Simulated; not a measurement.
This ZnS2 structure is the end of a relaxation. The cell was found from a structure generator's guess, not taken from experiment.

Method: DFT PBE, scalar-relativistic, plane waves, PAW. Cutoff 420 eV, Γ-centred mesh, Gaussian smearing, no spin polarisation.

```yaml
crystal:
  lattice:
    - [-2.35033, 2.35033, 2.48769]
    - [2.35033, -2.35033, 2.48769]
    - [2.35033, 2.35033, -2.48769]
  atoms:
    - { symbol: Zn, position: [0.50000, 0.50000, 0.00000] }
    - { symbol: S, position: [0.25000, 0.75000, 0.50000] }
    - { symbol: S, position: [0.75000, 0.25000, 0.50000] }
```

Energies over the elements count from the elements' standard structures at the same level, with no fitted energy shifts.

Question: Find its symmetry and describe it.

Answer: I4/mmm (No. 139). Conventional cell: a = 4.701 Å, c = 4.975 Å. Around Zn lie 8 S at 2.66 Å; S has 2 S at 2.49 Å and 4 Zn at 2.66 Å.

Question: How far does it lie from the elements in energy?

Answer: +0.11 eV/atom. It can't be a ground state, since the elements alone are lower.

Question: Is it a metal?

Answer: Yes, bands cross the Fermi level on the 14×14×14 mesh.

The last run used a 14×14×14 mesh for its 3-atom cell and Gaussian smearing of 0.10 eV. The reference form of S is held partly by dispersion forces, which this level lacks. Symmetry constrained the relaxation, so the result can be a saddle point.

Wall-clock times, where recorded: PBE single point (6 atoms), 4.8 s; PBE cell relaxation (2 runs, 3 to 6 atoms), 42 to 55 s each. They ran on one thread of Arm Neoverse V1. Launch command: `dft run input.yaml --threads 1 --pin off --max-ram 2560MiB --backend cpu --events-out ev --progress --plain --runs-dir out`. This isn't a like-for-like benchmark. The hosts were shared with other jobs. The program was a development build.
